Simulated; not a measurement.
Os3Au: a first pass over candidate cells

Computed with an electronic-structure code, DFT PBE, scalar-relativistic, plane waves, PAW. The screen uses 420 eV, coarse Γ-centred meshes (up to 0.6 Å⁻¹ on the start cell), Gaussian smearing of 0.2 eV, tolerances of 0.08 eV/Å and 0.8 GPa and 16 steps at most, with the symmetry of each start kept. No spin polarisation. Energies are free energies per atom, good to about 0.1 eV/atom between metallic cells, end volumes are rough, and groups of ends are read at 0.1 Å.

The candidates are structure types from databases with the species swapped and random cells on Wyckoff sites, with guessed sizes.

```tsv
#	made from	sites	V start (Å³/atom)
1	random sites (P4/mmm)	Os 2g, 1c; Au 1d	19.5
2	GdIn3 cell (Pm-3m)	Os 3c; Au 1a	15.5
3	random sites (Pmmm)	Os 2q, 1g; Au 1f	19.0
4	random sites (Cmmm)	Os 2b, 2a, 2d; Au 2c	16.0
5	random sites (I4/mmm)	Os 4e, 8i; Au 4c	17.9
6	Mo3Os cell (Pm-3n)	Os 6c; Au 2a	14.4
7	random sites (P6/mmm)	Os 2c, 1a; Au 1b	19.9
8	random sites (P6/mmm)	Os 2d, 1b; Au 1a	19.7
9	random sites (P4/mmm)	Os 2g, 1a; Au 1b	16.7
10	SnF3 cell (Fm-3m)	Os 24e; Au 4a, 4b	18.6
11	random sites (P6/mmm)	Os 3f; Au 1a	17.8
12	TbBr3 cell (P6_3/mmc)	Os 6h; Au 2d	20.4
13	Sb3Au cell (Im-3m)	Os 6b; Au 2a	16.5
14	Fe3Pt cell (P4/mmm)	Os 1b, 2f; Au 1d	16.8
15	Mn3Fe cell (Pmmm)	Os 1c, 2t; Au 1a	17.3
16	random sites (P4_2/mnm)	Os 4f, 2a; Au 2b	17.7
17	random sites (P6/mmm)	Os 6k; Au 2d	18.7
18	random sites (Fm-3m)	Os 4b, 8c; Au 4a	17.9
19	random sites (P6/mmm)	Os 1a, 2d; Au 1b	19.2
20	V3Pt cell (Pm-3n)	Os 6d; Au 2a	15.4
21	random sites (I4/mmm)	Os 4c, 2a; Au 2b	17.1
22	random sites (Fm-3m)	Os 8c, 4a; Au 4b	16.3
23	BeFe3 cell (Cmmm)	Os 4l, 2a; Au 2d	16.8
```

Q: Which candidates end lowest after the short relaxation, and how do the others rank?

A: The lowest end has space group P4/mmm (No. 123) and 15.1 Å³/atom; only candidate 23 reaches it. The lowest start before relaxing, candidate 2, ends 0.27 eV/atom higher, so unrelaxed energies would have misled. 1 other end lies within 0.1 eV/atom of it, so the top isn't resolved yet.

| # | E start (eV/atom) | E end (eV/atom) | end group | V end (Å³/atom) | finished | same end as |
| --- | --- | --- | --- | --- | --- | --- |
| 23 | 0.79 | 0.00 | P4/mmm | 15.1 | yes | - |
| 15 | 0.39 | 0.07 | Pmmm | 15.1 | yes | - |
| 2 | 0.29 | 0.27 | Pm-3m | 15.0 | yes | - |
| 14 | 0.71 | 0.29 | Pm-3m | 15.0 | yes | 2 |
| 1 | 2.73 | 0.45 | P4/mmm | 15.6 | yes | - |
| 12 | 3.67 | 0.46 | P6_3/mmc | 18.3 | yes | - |
| 22 | 0.63 | 0.59 | Fm-3m | 15.4 | yes | - |
| 18 | 0.86 | 0.59 | Fm-3m | 15.4 | yes | 22 |
| 3 | 0.98 | 0.59 | Pmmm | 15.9 | yes | - |
| 6 | 0.67 | 0.59 | Pm-3n | 15.5 | yes | - |
| 20 | 0.71 | 0.71 | Pm-3n | 15.6 | yes | 6 |
| 11 | 0.82 | 0.73 | P6/mmm | 16.4 | yes | - |
| 9 | 8.83 | 0.98 | P4/mmm | 17.8 | yes | - |
| 17 | 10.30 | 1.06 | P6/mmm | 17.3 | stopped early | - |
| 13 | 1.17 | 1.13 | Im-3m | 17.5 | yes | - |
| 21 | 1.62 | 1.13 | Im-3m | 17.4 | yes | 13 |
| 4 | 4.53 | 1.21 | P4/mmm | 17.5 | yes | - |
| 7 | 3.69 | 1.23 | P6/mmm | 22.4 | yes | - |
| 8 | 6.61 | 1.23 | P6/mmm | 22.4 | yes | 7 |
| 5 | 7.76 | 1.48 | I4/mmm | 27.1 | yes | - |
| 19 | 14.59 | 2.27 | P6/mmm | 22.3 | stopped early | - |
| 16 | 6.68 | 2.93 | P4_2/mnm | 29.0 | yes | - |
| 10 | 8.66 | 3.78 | Pm-3m | 28.8 | yes | - |

Energies count from the lowest end; groups are read at 0.1 Å. Cells stopped early, at the step cap or the time limit, are upper bounds. Ends are matched loosely, so a merged end can be a slightly distorted copy, and ends listed apart can be strained forms of one structure.

Spin–orbit coupling, which can matter for Au and Os, is left out. A magnetic state wasn't ruled out in cells without spin, among them Pm-3m, P4/mmm at 15.6 Å³/atom. The runs shown took about 16 CPU minutes on Arm Neoverse V2, a shared host. Some structure types and database cells were kept out of the candidates from the start, so a known form may be missing.
